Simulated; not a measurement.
Start of a relaxation of RuRh₃N₄:

Space group I-42m (No. 121). a = 4.490 Å, b = 4.490 Å, c = 8.980 Å, α = 90.00°, β = 90.00°, γ = 90.00°
| atom | site | symmetry | x | y | z |
| --- | --- | --- | --- | --- | --- |
| Ru | 2a | -42m | 0.0000 | 0.0000 | 0.0000 |
| Rh | 2b | -42m | 0.5000 | 0.5000 | 0.0000 |
| Rh | 4d | -4.. | 0.5000 | 0.0000 | 0.2500 |
| N | 8i | ..m | 0.2500 | 0.2500 | 0.3750 |

Theory: DFT PBE, scalar-relativistic, plane waves, PAW. Cutoff 420 eV, Gaussian smearing, Γ-centred meshes. Cell and atoms relax first on a coarse mesh, the cell is then made exact in the group found at 0.06 to 0.08 Å, and last on a converged mesh; the steps can't lower the symmetry of their start. Collinear spin, starting moments Ru 1.0; Rh 1.0 (×3) μB; the moments died out early, so the last step has no spin.

A guess keeps its type if space group and coordination stay and the shape of the cell changes little (axis ratios within about 15 %, angles within 6°); the volume may change.

Question: Does this structure survive the relaxation?

Answer: It keeps its type. The symmetry stays I-42m (No. 121). The volume per atom grows by 6.4 %, from 11.3 to 12.0 Å³. The shortest distance goes from 1.94 Å (Rh–N and Ru–N) to 1.93 Å (Ru–N). The ratio c/a of the conventional cell changes by a factor of 1.00. Counting neighbours within 15 % of an atom's shortest distance, the start has N 4, Rh 4, Ru 4 and the end N 4, Rh 4, Ru 4.

Energies over the elements count from the elements' standard structures at the same level (N₂ as a molecule), with no fitted energy shifts.

Question: At what energy does it end?

Answer: +0.41 eV/atom. It can't be a ground state, since the elements alone are lower.

The last run used a 10×10×10 mesh for its 8-atom cell and Gaussian smearing of 0.10 eV. A later test with randomly moved atoms led to a structure 21 meV/atom lower, so this end is a saddle point or a shallow minimum. Another cell of the same search, in P1, lies 21 meV/atom lower, so this cell isn't the stable form at this level.

Run times: 3 of the runs behind this (PBE cell relaxation; inputs of 8 atoms) took 39 s to 12 min of wall time each, on one thread of Intel Xeon 6975P-C (Granite Rapids). Launch command: `dft run input.yaml --threads 1 --pin off --max-ram 2560MiB --backend cpu --events-out ev --progress --plain --runs-dir out`. The hosts were shared, so the times are rough. The program was a development build.
